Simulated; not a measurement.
This guess for Zn5CdO6 is about to be relaxed.

```cif
data_structure
_symmetry_space_group_name_H-M 'P-3m1'
_symmetry_Int_Tables_number 164
_cell_length_a 3.2942
_cell_length_b 3.2942
_cell_length_c 16.1384
_cell_angle_alpha 90.000
_cell_angle_beta 90.000
_cell_angle_gamma 120.000
_cell_volume 151.67
loop_
_atom_site_label
_atom_site_type_symbol
_atom_site_symmetry_multiplicity
_atom_site_Wyckoff_symbol
_atom_site_fract_x
_atom_site_fract_y
_atom_site_fract_z
_atom_site_occupancy
Zn1 Zn 2 d 0.33333 0.66667 0.83333 1
Zn2 Zn 2 d 0.66667 0.33333 0.66667 1
Zn3 Zn 1 b 0.00000 0.00000 0.50000 1
Cd1 Cd 1 a 0.00000 0.00000 0.00000 1
O1 O 2 d 0.66667 0.33333 0.91667 1
O2 O 2 c 0.00000 0.00000 0.75000 1
O3 O 2 d 0.33333 0.66667 0.58333 1
```

These are results of an electronic-structure code, DFT PBE, scalar-relativistic, plane waves, PAW, not measurements. Cutoff 420 eV, Gaussian smearing, Γ-centred meshes. Cell and atoms relax first on a coarse mesh and then on a converged one. In between, the cell is made exact in the group found at 0.06 Å. The steps can't lower the symmetry of their start. No spin polarisation in the relaxation; trial moments died out in a coarse test.

A guess keeps its type if space group and coordination stay and the shape of the cell changes little (axis ratios within about 15 %, angles within 6°); the volume may change.

Problem. Will the relaxed cell still be of the starting type?

Solution. It keeps its type. The symmetry stays P-3m1 (No. 164). The volume per atom shrinks by 15.5 %, from 12.6 to 10.7 Å³. The shortest distance goes from 2.33 Å (Cd–O and Zn–O) to 2.16 Å (Zn–O). The ratio c/a of the conventional cell changes by a factor of 1.01. Counting neighbours within 15 % of an atom's shortest distance, the start has Cd 6, O 6, Zn 6 and the end Cd 6, O 6, Zn 6.

The last run used a 12×12×4 mesh (in the run's order of axes) for its 12-atom cell and Gaussian smearing of 0.02 eV. A structure relaxed within its symmetry needn't be a true minimum. Another cell of Zn5CdO6 relaxed alike, in P-4m2, lies 128 meV/atom lower, so this cell isn't the stable form at this level.

Wall-clock times with 12 atoms in the input, where recorded: PBE single point (2 runs), 14 to 43 s each; PBE cell relaxation (3 runs), 1.8 to 10 min each. They ran on one thread of Intel Xeon at 2.5 GHz (Skylake/Cascade Lake). Launch command: `dft run input.yaml --threads 1 --pin off --max-ram 2560MiB --backend cpu --events-out ev --progress --plain --runs-dir out`. The times give a sense of scale, and aren't a controlled comparison. The hosts were shared, and the program was a development build.
